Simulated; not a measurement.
Level of theory: DFT PBE, scalar-relativistic, plane waves, PAW. All cells share a 420 eV cutoff and Γ-centred k meshes spaced about 0.3 Å⁻¹ or finer (0.25 for metals, 2π included). These runs have no spin polarisation.

A search over trial structures of CsYb₃Ta₂W gave this relaxed cell.

```
CELL_PARAMETERS angstrom
5.00063 0.00000 0.00000
0.00000 5.00063 0.00000
0.00000 0.00000 11.14206
ATOMIC_POSITIONS crystal
Cs 0.00000 0.00000 0.00000
Yb 0.00000 0.00000 0.33091
Yb 0.00000 0.00000 0.66909
Yb 0.50000 0.50000 0.00000
Ta 0.00000 0.50000 0.50000
Ta 0.50000 0.00000 0.50000
W 0.50000 0.50000 0.50000
```

Wave vectors count in units of this cell's reciprocal vectors.

Q: Is this structure dynamically stable?

A: No. The phonons at Γ go imaginary, to 97i cm⁻¹ at q = (0.00, 0.00, 0.00). (Phonon run: 6×6×4 k mesh, Gaussian smearing of 0.10 eV.) A kick in a repeat of the cell lowered it by 731 meV/atom on a coarse mesh, into P1, which no converged run confirmed. Cs has 6 Yb at 3.54–3.69 Å and 4 Cs at 5.00 Å; Yb on a site of symmetry 4mm has 4 Ta at 3.13 Å, 1 Cs at 3.69 Å, 1 Yb at 3.77 Å and 4 W at 4.01 Å; around Ta lie 2 W at 2.50 Å, 4 Yb at 3.13 Å and 4 Ta at 3.54 Å; W is surrounded by 4 Ta at 2.50 Å and 8 Yb at 4.01 Å; 1 more site not described.

These runs have no spin–orbit coupling, which can matter for Ta and W. The cell is a metal run without spin; a magnetic state may lie lower. The 4f shell of Yb is treated without a Hubbard U. Phonons of metals hang on the k mesh and the smearing.

Wall time of the runs, where recorded: PBE phonon run, 6 min on 3 threads of Intel Xeon Gold 6455B (Sapphire Rapids); PBE cell relaxation (7 atoms), 9.8 min on one thread of Intel Xeon Platinum 8259CL (Skylake/Cascade Lake). The times give a sense of scale, and aren't a controlled comparison. The hosts were shared, and the program was a development build.
